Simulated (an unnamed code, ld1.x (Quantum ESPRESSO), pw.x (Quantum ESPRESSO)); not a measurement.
**chromium: does the PAW potential hold in the solid?**

ld1.x (Quantum ESPRESSO) 7.5 input, shortened:

```
&input
   title='Cr', zed=24., rel=1, dft='PBE', iswitch=3,
   config='[Ar] 3d5 4s1 4p0'
 /
 &inputp
   pseudotype=3, lpaw=.true., tm=.true., lloc=-1, rcloc=2.45,
   nlcc=.false.,
   which_augfun='BESSEL', rmatch_augfun=1.20
 /
6
4S  1  0   1.00   0.00  1.95  2.70  0.0
4S  1  0   0.00   0.60  1.95  2.70  0.0
4P  2  1   0.00   0.00  2.10  2.85  0.0
4P  2  1   0.00   0.55  2.10  2.85  0.0
3D  3  2   5.00   0.00  1.60  2.15  0.0
3D  3  2   0.00   1.95  1.60  2.15  0.0
 &test
   configts(1)='3d5 4s1 4p0'
 /
```

Crystal test: bcc Cr in pw.x 7.5, no spin, 16³ k-points, Fermi–Dirac smearing 0.01 Ry, cutoffs 45/360 Ry. The lattice is a test structure that the element need not adopt, and mesh and smearing are coarse. Spin polarisation and strong correlation are left out, which matters for this element.

pw.x input:

```
&control
  calculation='scf', prefix='x', pseudo_dir='./', outdir='./tmp', tstress=.true., disk_io='none'
/
&system
  ibrav=0, nat=1, ntyp=1, ecutwfc=45, ecutrho=360, nbnd=10,
  occupations='smearing', smearing='fd', degauss=0.01
/
&electrons
  conv_thr=1e-09, mixing_beta=0.4, electron_maxstep=70
/
ATOMIC_SPECIES
Cr 1.0 Cr.UPF
CELL_PARAMETERS angstrom
  -1.42510002 1.42510002 1.42510002
  1.42510002 -1.42510002 1.42510002
  1.42510002 1.42510002 -1.42510002
ATOMIC_POSITIONS crystal
Cr 0.0000 0.0000 0.0000
K_POINTS automatic
16 16 16 0 0 0
```

```bash
pw.x < Cr.scf.in > Cr.scf.out
```

How does the run end?

Failed: no self-consistency to 1e-9 Ry within 70 iterations. The largest radius (2.85 bohr) exceeds half the bond length (2.33 bohr), so the spheres overlap, which is one possible source of error among others. Atomic configuration tests: 2 of 7 tests not solved or not reliable. The log shows:

```
Message from routine setup:
     using ibrav=0 with symmetry is DISCOURAGED, use correct ibrav instead
     lattice parameter (alat)  =       4.6645  a.u.
     unit-cell volume          =      78.1255 (a.u.)^3
     number of electrons       =         6.00
     number of Kohn-Sham states=           10
     kinetic-energy cutoff     =      45.0000  Ry
     charge density cutoff     =     360.0000  Ry
     scf convergence threshold =      1.0E-09
     Exchange-correlation= SLA  PW   PBX  PBC
     number of k points=   145  Fermi-Dirac smearing, width (Ry)=  0.0100
     iteration #  1     ecut=    45.00 Ry     beta= 0.40
     total energy              =    -109.76182522 Ry
     estimated scf accuracy    <       0.96405762 Ry
     iteration #  2     ecut=    45.00 Ry     beta= 0.40
     total energy              =    -109.84331093 Ry
     estimated scf accuracy    <       0.00576000 Ry
     iteration #  3     ecut=    45.00 Ry     beta= 0.40
     total energy              =    -109.84247241 Ry
     estimated scf accuracy    <       0.00332254 Ry
     iteration #  4     ecut=    45.00 Ry     beta= 0.40
     total energy              =    -109.84281954 Ry
     estimated scf accuracy    <       0.00007342 Ry
     [... 62 iterations left out ...]
     iteration # 67     ecut=    45.00 Ry     beta= 0.40
     total energy              =    -109.84277786 Ry
     estimated scf accuracy    <       0.00000398 Ry
     iteration # 68     ecut=    45.00 Ry     beta= 0.40
     total energy              =    -109.84278179 Ry
     estimated scf accuracy    <       0.00000504 Ry
     iteration # 69     ecut=    45.00 Ry     beta= 0.40
     total energy              =    -109.84278902 Ry
     estimated scf accuracy    <       0.00000652 Ry
     iteration # 70     ecut=    45.00 Ry     beta= 0.40
     total energy              =    -109.84276537 Ry
     estimated scf accuracy    <       0.00001070 Ry
     convergence NOT achieved after  70 iterations: stopping
     Message from routine punch:
     Nothing written, as per user request (disk_io='none')
```
